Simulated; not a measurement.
# Tl, simple cubic: geometry optimisation

These are results of DFT, PBE, plane waves (420 eV) with PAW, scalar-relativistic, not measurements.

k-point mesh 10×10×10, Fermi-Dirac smearing 0.1 eV, no spin polarisation. Cell and atoms relax.

Starting structure:

```
Tl
1.0
     3.11688    0.00000    0.00000
     0.00000    3.11688    0.00000
     0.00000    0.00000    3.11688
Tl
1
Direct
  0.00000 0.00000 0.00000
```

Q: What cell does the relaxation end in?

A: Pm-3m with a = 3.249 Å; 34.28 Å³ per atom against 30.28 at the start (13.2 %).

Q: How much energy does the relaxation gain?

A: 40.9 meV per atom.

Path of the relaxation (the plane waves are chosen anew near the end, which can shift the energy a little):

```
step  E − E(final) (meV/atom)  V (Å³/atom)  P (GPa)  max force (eV/Å)
   0                    40.93       30.280     3.75             0.000
   1                     2.45       33.352     0.64             0.000
   2                     0.88       34.068     0.15             0.000
   3                     0.83       34.282     0.01             0.000
   4                     0.00       34.282    -0.01             0.000
```

Time and hardware: the PBE relaxation behind this took 7.8 s (wall time) on one thread (processor not recorded). The program was a development build.
